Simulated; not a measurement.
# Energy ranking of Cd4SeS3 structures

Theory: DFT PBE, scalar-relativistic, plane waves, PAW. All cells share a 420 eV cutoff and Γ-centred k meshes spaced at most about 0.3 Å⁻¹ (2π included). No spin polarisation.

Formation energies are uncorrected and refer to the elements' standard structures at the same level.

These are static total energies at zero pressure. The comparison covers the computed candidates alone. Kohn–Sham gaps at this level usually fall short of measured ones. The reference forms of S and Se are held partly by dispersion forces, which this level lacks.

Invented guesses were relaxed alike, and ends that match in structure were merged. ΔE counts from the first row. Coordination counts S or Se atoms around Cd (for each partner element, those within 1.25 times its shortest distance or 1.15 times the sum of covalent radii, where it is the nearest in units of that sum or under 1.3). The ends were matched against large subsets of the Crystallography Open Database and the Materials Project, so a missing match doesn't prove that a structure is unreported.

```tsv
#	reached from	type and space group	atoms	Å³/atom	coordination	ΔE (meV/atom)	gap on mesh (eV)	in databases
1	Se and S ordered on zinc blende sites	I-42m (No. 121)	8	26.9	Cd 4	0	0.89	no match
2	Se and S ordered on zinc blende sites	P-4m2 (No. 115)	8	26.9	Cd 4	1	0.84	no match
3	Se and S ordered on zinc blende sites	P-43m (No. 215)	8	26.9	Cd 4	1	0.87	no match
```

The first two are tied within the noise. The first: Space group I-42m (No. 121), tetragonal, a = 5.993 Å, c = 11.978 Å. Cd has 3 S at 2.57–2.58 Å and 1 Se at 2.66 Å; Se has 4 Cd at 2.66 Å; S on a site of symmetry -4 is surrounded by 4 Cd at 2.58 Å; S on a site of symmetry -42m is surrounded by 4 Cd at 2.57 Å. Its energy over the elements is −0.649 eV/atom. Whether it is stable depends on the other phases of the system, which aren't compared here. An observed structure of this formula, if there is one, may be missing.

```xyz
8
Lattice="-2.9965 2.9965 5.9891 2.9965 -2.9965 5.9891 2.9965 2.9965 -5.9891" Properties=species:S:1:pos:R:3 pbc="T T T"
Cd   -1.5412    1.5412    7.5215
Cd    1.5412   -1.5412    7.5215
Cd    1.4552    1.4552   -1.5324
Cd    1.5412    1.5412    4.4568
Se    0.0000    0.0000    5.9891
S     0.0000    2.9965    2.9946
S     2.9965    0.0000    2.9946
S     0.0000    0.0000    0.0000
```

The second: Space group P-4m2 (No. 115), tetragonal, a = 4.242 Å, c = 11.961 Å. Around Cd on its first site lie 4 S at 2.57 Å; Cd on its second site has 2 S at 2.58 Å and 2 Se at 2.66 Å; around Se lie 4 Cd at 2.66 Å; around S on a site of symmetry 2mm lie 4 Cd at 2.57–2.58 Å; 1 more site not described. Counting S or Se atoms around Cd, the first and the second both have Cd 4. Shaken at random and relaxed again, row 1 came back. Cells without such a test can be saddle points.

The three anion orderings are practically degenerate, so the calculation singles out no preferred arrangement of Se and S on the zinc blende framework. Sulfur and selenium are isovalent and similar in size, and every arrangement keeps the tetrahedral Cd–anion network intact. In the two structures described, small displacements let Cd–S bonds stay at 2.57–2.58 Å and Cd–Se bonds at 2.66 Å, which relieves most of the mismatch. Even gathering Se around half of the Cd atoms, as in the second structure, costs almost nothing compared with spreading it evenly. This suggests that configurational entropy would favour a disordered anion sublattice at ordinary growth temperatures, in line with the known CdS–CdSe solid solutions.

The gaps also vary little, as expected when the valence band edge is mainly chalcogen p and the conduction band edge largely Cd s in character. Because all the candidates are zinc blende derivatives, the ranking says nothing about competition with wurtzite-type orderings, although wurtzite is the usual form of both binary compounds.
